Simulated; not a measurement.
**Relaxing an invented Sr2B3 structure**

Theory: DFT PBE, scalar-relativistic, plane waves, PAW. Cutoff 420 eV, Gaussian smearing, Γ-centred meshes. Cell and atoms relax first on a coarse mesh and then on a finer one. In between, the cell is made exact in the group found at 0.06 Å. In metals the finer mesh still leaves noise of several meV/atom or more. The steps can't lower the symmetry of their start. No spin polarisation.

The guess for Sr2B3 was made by a generator: random cell by space group and Wyckoff sites (Cmmm, No. 65). Lengths were set from tabulated atomic sizes, so they are only a guess.

```cif
data_structure
_symmetry_space_group_name_H-M 'P 1'
_symmetry_Int_Tables_number 1
_cell_length_a 4.4265
_cell_length_b 4.4265
_cell_length_c 4.6087
_cell_angle_alpha 90.000
_cell_angle_beta 90.000
_cell_angle_gamma 101.715
_cell_volume 88.42
loop_
_atom_site_label
_atom_site_type_symbol
_atom_site_fract_x
_atom_site_fract_y
_atom_site_fract_z
_atom_site_occupancy
Sr1 Sr 0.00000 0.00000 0.50000 1
Sr2 Sr 0.50000 0.50000 0.00000 1
B1 B 0.00000 0.50000 0.00000 1
B2 B 0.50000 0.00000 0.00000 1
B3 B 0.50000 0.50000 0.50000 1
```

Formation energies are uncorrected and refer to the elements' standard structures at the same level.

**Question.** Describe the relaxed structure.

**Answer.** The symmetry stays Cmmm (No. 65). The volume per atom grows by 52.7 %, from 17.7 to 27.0 Å³. The shortest distance goes from 2.21 Å (Sr–B) to 2.26 Å (Sr–B and B–B). The energy falls by about 0.36 eV/atom (the start's value is from the coarse mesh). Conventional cell: a = 4.513 Å, b = 10.240 Å, c = 5.845 Å. Sr on its first site is surrounded by 2 B at 2.26 Å; Sr on its second site is surrounded by 6 B at 2.80–2.92 Å; around B on a site of symmetry 2/m lie 2 B at 2.26 Å and 2 Sr at 2.80 Å; B on a site of symmetry mmm has 2 Sr at 2.26 Å and 2 Sr at 2.92 Å.

```cif
data_structure
_symmetry_space_group_name_H-M 'P 1'
_symmetry_Int_Tables_number 1
_cell_length_a 5.5952
_cell_length_b 5.5952
_cell_length_c 5.8454
_cell_angle_alpha 90.000
_cell_angle_beta 90.000
_cell_angle_gamma 132.437
_cell_volume 135.05
loop_
_atom_site_label
_atom_site_type_symbol
_atom_site_fract_x
_atom_site_fract_y
_atom_site_fract_z
_atom_site_occupancy
Sr1 Sr 0.00000 0.00000 0.50000 1
Sr2 Sr 0.50000 0.50000 0.00000 1
B1 B 0.00000 0.50000 0.00000 1
B2 B 0.50000 0.00000 0.00000 1
B3 B 0.50000 0.50000 0.50000 1
```

**Question.** How does it come out in energy, and is it a metal?

**Answer.** The energy over the elements is +1.88 eV/atom and the gap on the 10×10×8 mesh of the 5-atom cell is 0 eV (a metal).

It can't be a ground state, since the elements alone are lower.

The last run used Gaussian smearing of 0.10 eV. The cell is a metal run without spin; a magnetic state may lie lower. A structure relaxed within its symmetry needn't be a true minimum. In all, the 4 runs took 7.7 min on 1 thread of Intel(R) Xeon(R) Platinum 8259CL CPU @ 2.50GHz (Skylake/Cascade Lake) (shared host). Another cell of Sr2B3 relaxed alike, in P-4m2, lies 1.61 eV/atom lower, so this cell isn't the stable form at this level.
